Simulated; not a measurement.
Level of theory: DFT PBE, scalar-relativistic, plane waves, PAW. Settings: cutoff 420 eV, Γ-centred meshes spaced at most about 0.3 Å⁻¹, and about 0.25 Å⁻¹ or finer for metals (2π included), Gaussian smearing. No spin polarisation.

All energies are static (0 K, no zero-point motion).

Two forms of Li₃ZrN₂ were relaxed alike.

A.

```
CELL_PARAMETERS angstrom
3.18136 0.00000 0.00000
-1.59068 2.75514 0.00000
0.00000 0.00000 9.96764
ATOMIC_POSITIONS crystal
Li 0.66667 0.33333 0.27582
Li 0.66667 0.33333 0.72418
Li 0.00000 0.00000 0.00000
Zr 0.00000 0.00000 0.50000
N 0.33333 0.66667 0.63030
N 0.33333 0.66667 0.36970
```

B.

```
CELL_PARAMETERS angstrom
-1.56800 5.04657 2.51909
1.56800 -5.04657 2.51909
1.56800 5.04657 -2.51909
ATOMIC_POSITIONS crystal
Li 0.55330 0.78877 0.76453
Li 0.02424 0.78877 0.23547
Li 0.65522 0.15522 0.50000
Zr 0.08546 0.08546 0.00000
N 0.10603 0.47038 0.63564
N 0.83474 0.47038 0.36436
```

Task: Which would you expect to be lower, and how large is the difference?

Result: A is lower, by 58 meV/atom. A has space group P-6m2 (No. 187), 14.6 Å³/atom and no gap on its mesh; B has space group Imm2 (No. 44), 13.3 Å³/atom and no gap. Counting N atoms around Li and Zr (those within 1.25 times the shortest such distance or 1.15 times the sum of covalent radii; the shortest distance is added where it is long for a bond; a slash parts the counts of unlike sites), A has Li 3/6 from 4.1 Å, Zr 6 and B has Li 2/3, Zr 4. Both come from invented guesses. The lowest form computed isn't among them: it has space group P4mm (No. 99), 14.6 Å³/atom and lies 17 meV/atom below the best shown.

A magnetic state wasn't ruled out in cells without spin, among them P-6m2, Imm2. Cells relaxed within their symmetry can be saddle points. Some candidate types were left out of the draw beforehand, so a known form may be missing.
